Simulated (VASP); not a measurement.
Wanted: the native input for a VASP 6.6.1 run.

```
Task                   : single point
Functional             : PBE
Potentials or basis    : VASP PAW PBE potentials, release 64 (C, H)
Cutoff                 : 400 eV
k mesh                 : 1 × 1 × 1
Occupations            : gaussian, width 0.01 eV
Spin                   : no spin polarisation
Further INCAR settings : ALGO = Normal; EDIFF = 1e-06; NBANDS = 27; ISYM = 0
```

The structure of C6H6 lies in POSCAR:

```
HC                                      
1.0
   15.1466940185      0.0000000000      0.0000000000
    0.0000000000     15.6466940185      0.0000000000
    0.0000000000      0.0000000000     16.1466940185
  C               H             
     6     6
Selective dynamics
Direct
     0.5018848714000015    0.4736544040000013    0.5808117775999975   F   F   F
     0.4658197649500168    0.4228481361864411    0.5182504631524876   T   T   T
     0.4639486992684372    0.4526338339663813    0.4366904236038758   T   T   T
     0.4981444609727536    0.5332304708598765    0.4177611761409650   T   T   T
     0.5341627608898138    0.5840597361711949    0.4803688528373751   T   T   T
     0.5360231474458309    0.5542513494561472    0.5619212810894376   T   T   T
     0.5033570474463344    0.4503615733557830    0.6445368563475976   T   T   T
     0.4391396001546097    0.3599006675379799    0.5332827760485980   T   T   T
     0.4357789163798990    0.4129652503801257    0.3877633495857581   T   T   T
     0.4967165554466729    0.5564974772449541    0.3540351687533064   T   T   T
     0.5608342813136636    0.6470337065578786    0.4655504070819678   T   T   T
     0.5641067185272426    0.5938047216224530    0.6110138015694228   T   T   T
```

The input as run:

INCAR

```
PREC = Accurate ; ENCUT = 400
EDIFF = 1E-6 ; ISMEAR = 0
SIGMA = 0.01 ; LREAL = F
LASPH = T ; NELM = 100
ALGO = Normal ; ISIF = 2
LWAVE = F ; LCHARG = F
GGA = PE ; NBANDS = 27
ISYM = 0
```

KPOINTS

```
Automatic mesh
0
Gamma
  1 1 1
```

Potentials or basis: VASP PAW PBE potentials, release 64 (C, H).

Launch:

```console
$ cat potpaw_PBE.64/C/POTCAR potpaw_PBE.64/H/POTCAR > POTCAR
$ mpirun -np 4 vasp_gam > vasp.out
```

It gave:

```yaml
Largest_force: 0.028 eV/Å
Gap_between_the_frontier_levels: 5.10 eV
```

Wall time 84 s on 4 MPI ranks on Intel(R) Xeon(R) Platinum 8559C (Emerald Rapids) (shared host), peak memory 0.66 GiB a rank.
